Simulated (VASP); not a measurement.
Write the native input for VASP 6.6.1 that does the following.

| Item | Value |
| --- | --- |
| Task | single point |
| Functional | PBE |
| Dispersion | D3(BJ) |
| Potentials or basis | VASP PAW PBE potentials, release 64 (O, C, H) |
| Cutoff | 520 eV |
| k mesh | 1 × 1 × 1 |
| Occupations | fermi-dirac, width 0.02 eV |
| Spin | no spin polarisation |
| Dipole correction | no |
| Further INCAR settings | LREAL = Auto; ALGO = Normal; EDIFF = 1e-06; NBANDS = 86 |

The structure of H2CO lies in POSCAR:

```
H2CO
1.0
    8.1882440000      0.0000000000      0.0000000000
    0.0000000000      8.1882440000      0.0000000000
    0.0000000000      0.0000000000      8.1882440000
O C H
10 10 20
Direct
    0.1491772839      0.0090251341      0.6821975505
    0.4324004023      0.3016397655      0.3830247364
    0.7270423304      0.9492145080      0.0777822449
    0.6729648017      0.5108543419      0.6835897904
    0.4002567583      0.7296558334      0.2140874161
    0.1572498328      0.0471896050      0.2153697423
    0.9747266935      0.5367451190      0.9689012687
    0.6867284365      0.8869667294      0.5228715705
   -0.0618325492      0.3551799385      0.3388516512
    0.4700885807      0.1604129042      0.8286636304
    0.1958661711      0.1372089058      0.6237601127
    0.5239829199      0.2820384932      0.2635241451
    0.6943124802      0.8023454113      0.0909352481
    0.5317257278      0.5244225746      0.6373894085
    0.3643760494      0.8157060293      0.3295456266
    0.1735170569      0.0488749480      0.0668763657
    1.0453034863      0.5758255372      0.8417189327
    0.8177333260      0.8903129902      0.4543464997
   -0.0020517220      0.4924987580      0.3352122873
    0.6160173048      0.1342778745      0.8205178058
    0.2718531592      0.1309926768      0.5130159775
    0.1575185107      0.2566972845      0.6711329071
    0.4703084080      0.2075048081      0.1574818728
    0.6547801946      0.3182611559      0.2449731591
    0.7389007948      0.7379115718      0.1985895877
    0.6449612396      0.7319029575     -0.0098678056
    0.4985317975      0.5920561234      0.5290023111
    0.4333041370      0.4615641644      0.7108605948
    0.2519709965      0.7821457201      0.3990110700
    0.4476173402      0.9218093647      0.3494155768
    0.0866486148      0.1170580652     -0.0163038620
    0.2722806013     -0.0173297230      0.0044453976
    1.0727452675      0.4746561045      0.7548871284
    1.1068429324      0.6962298632      0.8271614769
    0.8560809864      0.9863775432      0.3622876895
    0.9093646941      0.7909388142      0.4786862727
    0.1206607913      0.5142250280      0.2827956763
   -0.0633835533      0.6053556782      0.3884227192
    0.7090653381      0.2050378567      0.8846951801
    0.6744425300      0.0373950752      0.7426622851
```

The cell was built by a generator and needn't be a form met in nature.

These files were run (other wordings do the same):

INCAR

```
SYSTEM = H2CO
ALGO     = Normal         ! electronic algorithm
EDIFF    = 1E-6           ! SCF threshold, eV
ENCUT    = 520            ! plane-wave cutoff, eV
GGA      = PE             ! functional
ISIF     = 2              ! what is computed and relaxed
ISMEAR   = -1             ! smearing method
IVDW     = 12             ! dispersion correction
LASPH    = .True.         ! aspherical terms in the spheres
LCHARG   = .False.        ! write CHGCAR
LREAL    = Auto         
LWAVE    = .False.        ! write WAVECAR
NBANDS   = 86             ! bands
NELM     = 100            ! most SCF steps
PREC     = Accurate       ! precision mode
SIGMA    = 0.02           ! smearing width, eV
```

KPOINTS

```
k-points
0
Gamma
  1 1 1
  0 0 0
```

Potentials or basis: VASP PAW PBE potentials, release 64 (O, C, H).

Command:

```sh
$ cat potpaw_PBE.64/O/POTCAR potpaw_PBE.64/C/POTCAR potpaw_PBE.64/H/POTCAR > POTCAR
$ mpirun -np 1 vasp_gam > vasp.out
```

Results of the run:

```yaml
Pressure: -0.6 GPa
Largest_force: 2.133 eV/Å
Band_gap_on_the_k_mesh: 2.76 eV, direct
Dispersion_energy_per_atom: -0.040 eV
```

Caveat: the standard files for N, O and F lose accuracy on very short bonds.

Run time: 2.5 min on 1 thread of AMD EPYC 7R13 Processor (Zen 3), on a shared host, peak memory 0.47 GiB.
